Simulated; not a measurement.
# Is this TiW3C4 stable against decomposition?

The calculation used DFT PBE, scalar-relativistic, plane waves, PAW. All cells share a 420 eV cutoff and Γ-centred k meshes spaced at most about 0.3 Å⁻¹ (about 0.25 or finer for metals, 2π included). No spin polarisation.

Formation energies are uncorrected and refer to the elements' standard structures at the same level.

Temperature and zero-point effects are left out. These runs have no spin–orbit coupling, which can matter for W. The reference form of C is held partly by dispersion forces, which this level lacks.

The competitors are the elements and 8 reference phases of this chemical system (from databases or known types: Ti2C, Ti3C2, Ti8C5, TiC, TiW, TiWC2, W2C, WC), relaxed at the same level; other known phases may be missing.

The candidate was reached from: Ti and W ordered on rock salt sites.

```xyz
8
Lattice="4.3600 0.0000 0.0000 0.0000 4.3600 0.0000 0.0000 0.0000 4.3600" Properties=species:S:1:pos:R:3 pbc="T T T"
Ti    2.1800    2.1800    2.1800
W     2.1800    0.0000    0.0000
W     0.0000    0.0000    2.1800
W     0.0000    2.1800    0.0000
C     0.0000    2.1800    2.1800
C     2.1800    2.1800    0.0000
C     0.0000    0.0000    0.0000
C     2.1800    0.0000    2.1800
```

The lowest competing mixture at this composition:

```tsv
phase	space group	source	share of atoms	ΔE_f (eV/atom)
TiC	Fm-3m (No. 225)	textbook type	0.2500	-0.831
WC	P-6m2 (No. 187)	Materials Project	0.7500	-0.145
```

Question: What are the hull's energy here, the candidate's formation energy and its margin?

Answer: The hull lies at -0.317 eV/atom, the weighted sum of the last column. The candidate has -0.083 eV/atom, which is 0.23 eV/atom above it. The candidate matches no cell in the subsets of the Crystallography Open Database and the Materials Project at hand. The margin is far too high for a likely synthesis.
